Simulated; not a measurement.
Level of theory: DFT PBE, scalar-relativistic, plane waves, PAW. Settings: cutoff 420 eV, Γ-centred meshes spaced at most about 0.3 Å⁻¹, and about 0.25 Å⁻¹ or finer for metals (2π included), Gaussian smearing. No spin polarisation in the final relaxations.

These are static total energies at zero pressure.

Two relaxed structures of Sn3W:

A.

```cif
data_structure
_symmetry_space_group_name_H-M 'P4/mmm'
_symmetry_Int_Tables_number 123
_cell_length_a 4.9516
_cell_length_b 4.9516
_cell_length_c 3.6036
_cell_angle_alpha 90.000
_cell_angle_beta 90.000
_cell_angle_gamma 90.000
_cell_volume 88.36
loop_
_atom_site_label
_atom_site_type_symbol
_atom_site_symmetry_multiplicity
_atom_site_Wyckoff_symbol
_atom_site_fract_x
_atom_site_fract_y
_atom_site_fract_z
_atom_site_occupancy
Sn1 Sn 2 e 0.00000 0.50000 0.50000 1
Sn2 Sn 1 c 0.50000 0.50000 0.00000 1
W1 W 1 a 0.00000 0.00000 0.00000 1
```

B.

```cif
data_structure
_symmetry_space_group_name_H-M 'Pm-3n'
_symmetry_Int_Tables_number 223
_cell_length_a 5.5730
_cell_length_b 5.5730
_cell_length_c 5.5730
_cell_angle_alpha 90.000
_cell_angle_beta 90.000
_cell_angle_gamma 90.000
_cell_volume 173.09
loop_
_atom_site_label
_atom_site_type_symbol
_atom_site_symmetry_multiplicity
_atom_site_Wyckoff_symbol
_atom_site_fract_x
_atom_site_fract_y
_atom_site_fract_z
_atom_site_occupancy
Sn1 Sn 6 c 0.25000 0.00000 0.50000 1
W1 W 2 a 0.00000 0.00000 0.00000 1
```

Question: Which form is favoured at zero pressure, and by what margin per atom?

Answer: B is lower, by 151 meV/atom. A has Sn and W ordered on bcc sites, space group P4/mmm (No. 123), 22.1 Å³/atom and no gap on its mesh; B has the A15 type, space group Pm-3n (No. 223), 21.6 Å³/atom and no gap. Counting all near atoms (those within 1.25 times the shortest distance at each site; a plus sign parts nearer from farther groups), A has Sn 8+6, W 8+6 and B has Sn 2+12, W 12. Even the lower one lies +0.63 eV/atom against the reference forms of the elements (uncorrected), so neither is stable at this level. Both come from invented guesses. A third cell relaxed alike, in Pm-3m, lies 212 meV/atom below the lower of the two.

Spin–orbit coupling, which can matter for W, is left out. Cells relaxed within their symmetry can be saddle points.

Timing: 3 of the runs behind this (PBE cell relaxation; inputs of 4 to 8 atoms) needed 43 s to 8.1 min of wall time each, on one thread of Intel Xeon at 2.5 GHz (Skylake/Cascade Lake). Launch command: `dft run input.yaml --threads 1 --pin off --max-ram 2560MiB --backend cpu --events-out ev --progress --plain --runs-dir out`. The hosts were shared, so the times are rough. The program was a development build.
